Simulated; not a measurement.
Base run

Input (lattice in Å, positions in fractions of it)
```yaml
crystal:
  lattice:
    - [3.02, 0, 0]
    - [0, 3.02, 0]
    - [0, 0, 3.02]
  atoms:
    - { symbol: Os, position: [0.0066225166, 0.0, 0.0] }
    - { symbol: Al, position: [0.5, 0.5, 0.5] }
kpoints:
  mp_grid: { grid: [8, 8, 8] }
hamiltonian:
  xc: pbe
  pseudopotentials:
    kind: all_electron
    nuclear_model: point
    lapw: { basis_error: "0.25 meV" }
scf:
  occupations: { method: fermi_dirac, width: 0.1 }
  convergence: { dr2_threshold: "1e-9 eV" }
  max_iter: 300
output:
  forces: true
  stress: true
```

The calculation used a development build, PBE, all-electron LAPW, point nucleus.

It gives a pressure of 0.15 GPa and an rms force of 0.171 eV/Å.

(1) What changes with a first-order correction from the scalar-relativistic equation to Dirac's equation for the inner shells Os 4p, Os 4d and those below them?

Results:

(1) The pressure increases by 0.07 GPa, the forces move by 0.1 meV/Å (rms).

The k-mesh is modest, so these values aren't fully converged in k.
